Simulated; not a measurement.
An ordered 4-atom cell of Zn2SeS on the zincblende lattice (P-4m2), relaxed with r2SCAN: 5 runs in a plane-wave code, each a calculation of independent-particle optics. The symmetry is P-4m2 (No. 115, tetragonal); a = 3.909 Å, c = 5.523 Å in the conventional setting, 21.10 Å³ an atom. S is surrounded by 4 Zn at 2.35 Å; Zn is surrounded by 2 S at 2.35 Å and 2 Se at 2.43 Å; Se is surrounded by 4 Zn at 2.43 Å. Computed, not measured; no magnetism was allowed, and whether the structure is a known phase isn't checked.

```
CELL_PARAMETERS angstrom
3.90907 0.00000 0.00000
0.00000 3.90907 0.00000
0.00000 0.00000 5.52266
ATOMIC_POSITIONS crystal
S 0.00000 0.00000 0.00000
Zn 0.00000 0.50000 0.76291
Se 0.50000 0.50000 0.50000
Zn 0.50000 0.00000 0.23709
```

On meshes this coarse, single peaks can be features of the mesh. No local fields, no excitons; the zone sum runs over the cells of the mesh, and ε∞ includes the bands left out of the spectrum. Up to four peaks are listed, those above 15 % of the tallest and inside the complete range; the four can differ from row to row. Rows marked drawn have settings drawn at random (some not listed).

```json
{"functional": "PBE", "k mesh": "6×6×4", "broadening (eV)": "0.1", "scissors (eV)": "0.00", "range (eV)": "0–13", "settings": "chosen", "direct gap on the mesh before scissors (eV)": "1.62", "ε∞ xx": "6.95", "ε∞ yy": "6.95", "ε∞ zz": "6.95", "complete up to (eV)": "13.0", "tallest peaks of mean ε₂ (eV)": "4.60 5.80 7.05 7.35"}
{"functional": "r2SCAN", "k mesh": "6×6×4", "broadening (eV)": "0.1", "scissors (eV)": "0.00", "range (eV)": "0–13", "settings": "chosen", "direct gap on the mesh before scissors (eV)": "2.17", "ε∞ xx": "6.08", "ε∞ yy": "6.08", "ε∞ zz": "6.09", "complete up to (eV)": "13.0", "tallest peaks of mean ε₂ (eV)": "6.10 6.25 7.50 7.85"}
{"functional": "PBE", "k mesh": "6×6×4", "broadening (eV)": "0.1", "scissors (eV)": "1.16 (to HSE06)", "range (eV)": "0–13", "settings": "chosen", "direct gap on the mesh before scissors (eV)": "1.62", "ε∞ xx": "5.91", "ε∞ yy": "5.91", "ε∞ zz": "5.91", "complete up to (eV)": "13.0", "tallest peaks of mean ε₂ (eV)": "5.80 6.95 8.20 8.50"}
{"functional": "PBEsol", "k mesh": "4×4×4", "broadening (eV)": "0.15", "scissors (eV)": "2.50", "range (eV)": "2–15", "settings": "drawn", "direct gap on the mesh before scissors (eV)": "1.48", "ε∞ xx": "5.26", "ε∞ yy": "5.26", "ε∞ zz": "5.26", "complete up to (eV)": "15.0", "tallest peaks of mean ε₂ (eV)": "8.20 9.60 12.60"}
{"functional": "PBE", "k mesh": "4×4×2", "broadening (eV)": "0.25", "scissors (eV)": "1.00", "range (eV)": "0.5–10", "settings": "drawn", "direct gap on the mesh before scissors (eV)": "1.61", "ε∞ xx": "6.06", "ε∞ yy": "6.06", "ε∞ zz": "6.06", "complete up to (eV)": "10.0", "tallest peaks of mean ε₂ (eV)": "6.70"}
```

Spin-orbit coupling is left out.

Timing: 5 timed runs behind this (inputs of 4 atoms) took 10 to 25 s of wall time each (median 16 s), on 4 threads of Intel Xeon Platinum 8488C (Sapphire Rapids). Launch command: `dft run input.yaml --threads 4 --pin off --max-ram 3686MiB --backend cpu --events-out ev --progress --plain --runs-dir out`. The hosts were shared with other jobs. The program was a development build.
